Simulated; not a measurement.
Input and command of a plane-wave DFT calculation:

```yaml
crystal:
  lattice:
    - [0.0, 2.7262331085, 2.7262331085]
    - [2.7262331085, 0.0, 2.7262331085]
    - [2.7262331085, 2.7262331085, 0.0]
  atoms:
    - { symbol: Rh, position: [0.0, 0.0, 0.0], spin: 1.0 }
    - { symbol: O, position: [0.5, 0.5, 0.5] }
    - { symbol: O, position: [0.25, 0.25, 0.25] }
    - { symbol: O, position: [0.75, 0.75, 0.75] }
basis:
  ecutwfc: 420
kpoints:
  mp_grid: { grid: [6, 6, 6] }
hamiltonian:
  xc: pbe
scf:
  occupations: { method: gaussian, width: 0.1 }
  lower_state_search: "off"
output:
  forces: true
  stress: true
  eigenvalues: true
  populations: true
magnetization:
  spin_polarized: true
```

```bash
dft run input.yaml --threads 1 --pin off --max-ram 2560MiB --backend cpu --events-out ev --progress --plain --runs-dir out
```

Processor: Arm Neoverse V2, 1 thread, on a host shared with other jobs.

How long does it run, and how much memory does it take?

About 4.2 s on 1 thread of Arm Neoverse V2 (shared host), peak memory 0.29 GiB. It solves 22 bands at 16 k points (the mesh reduced by the symmetry that the task leaves, which can be less than the crystal's) with about 821 plane waves, in 28 SCF iterations.
